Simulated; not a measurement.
Y started on a Zr site and Y started on a Zr site, 5.91 Å apart on the ideal sites in cubic perovskite BaZrO3, 40 atoms, charge 0

All numbers come from an electronic-structure code (PAW, plane waves, no spin–orbit coupling) at the single k point (¼, ¼, ¼) without its symmetry partners. The atoms were relaxed with PBEsol in a fixed cell; other functionals are single points on those atoms unless said otherwise. The valence top and gap of the host come from its small cell on a dense mesh, with the band extrema sought between the mesh points, lined up by the mean potential, PBEsol gap 3.17 eV, r²SCAN gap 3.78 eV.

Cell: a = 8.362 Å, b = 8.362 Å, c = 8.362 Å, α = 90.00°, β = 90.00°, γ = 90.00°.

Nearest atoms after relaxation, from the placed atom (for vacancies from the middle of the vacant sites): O at 2.18 Å, O at 2.18 Å, O at 2.20 Å, O at 2.20 Å, O at 2.20 Å, O at 2.20 Å.

Chemical potentials μ are those of reference phases of the elements at zero temperature by the same functional (the usual solids, diamond for C, grey Sn, and the molecules H2, N2, O2, F2, Cl2, Br2 and S8).

```csv
functional,E(defect) − E(host) − Σ nμ + q·E_VBM (eV),monopole (eV),alignment (eV),formation energy at E_F = VBM (eV),moment (μB),"wall time, shared host"
PBEsol,6.13,0.00,0.00,6.13,2.0,12 s on NVIDIA GB200 (relaxation)
r²SCAN,7.08,0.00,0.00,7.08,2.0,4.4 s on NVIDIA GB200
```

r²SCAN one-electron levels near the gap (the ten most localised at most), from the host's valence top:

| level (eV) | spin | filling | atoms sharing it | element of the atom with most weight |
| --- | --- | --- | --- | --- |
| -0.30 | up | 1.00 | 17.6 | spread |
| -0.26 | down | 1.00 | 23.5 | spread |
| -0.22 | down | 0.99 | 18.7 | spread |
| -0.11 | down | 0.01 | 19.3 | spread |
| -0.06 | down | 0.00 | 10.8 | O |

PBEsol tends to spread a hole over several anions where a hybrid would trap it on one, and single points on PBEsol atoms lack that distortion.

All elements are taken at their own reference at once; growth conditions shift these energies, within the limits that competing phases set.

The ideal cubic host may itself distort, and that gain is in these energies.

One k point and a cell of this size can leave errors of several tenths of an eV in such numbers.
